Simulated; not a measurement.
## ZnP: the effect of functional

The system is ZnP.

```
Zn P
1.0
     3.41939    0.00000    0.00000
     0.00000    3.41939    0.00000
     0.00000    0.00000    3.41939
Zn P
1 1
Direct
  0.00000 0.00000 0.00000
  0.50000 0.50000 0.50000
```

The cell was built by a generator and needn't be a form met in nature.

Alike in all runs:

- Program: an electronic-structure code
- Task: band structure
- Potentials or basis: built-in PAW
- k mesh: 8 × 8 × 8
- Occupations: fermi-dirac, width 0.05 eV
- Spin: no spin polarisation

Q: One run gave: pressure -6.6 GPa. Which functional did it use?
A. revPBE
B. BLYP
C. r2SCAN
D. LDA
E. RPBE

A: B.

```csv
functional,cutoff,pressure (GPa)
LDA,420 eV,-16.2
PBE,420 eV,-11.8
PBEsol,420 eV,-14.8
RPBE,420 eV,-10.1
revPBE,420 eV,-10.6
BLYP,420 eV,-6.6
r2SCAN,500 eV,-13.4
```

Caveats: the PAW data sets come from PBE, with cores solved anew for the run's functional, which leaves a small shift of forces and pressure (some runs); the potentials were made for another functional, which shifts forces and pressure (some runs).

Not every run made on this cell is shown here.

Timing: 7 timed runs behind this (inputs of 2 atoms) needed 1.2 to 3.4 s of wall time each (median 1.4 s), on 2 threads of Arm Neoverse V2. For example: PBE band structure, 1.2 s; r2SCAN band structure, 3.4 s. Each time covers all that its run computed. The hosts were shared, so the times are rough. The program was a development build.
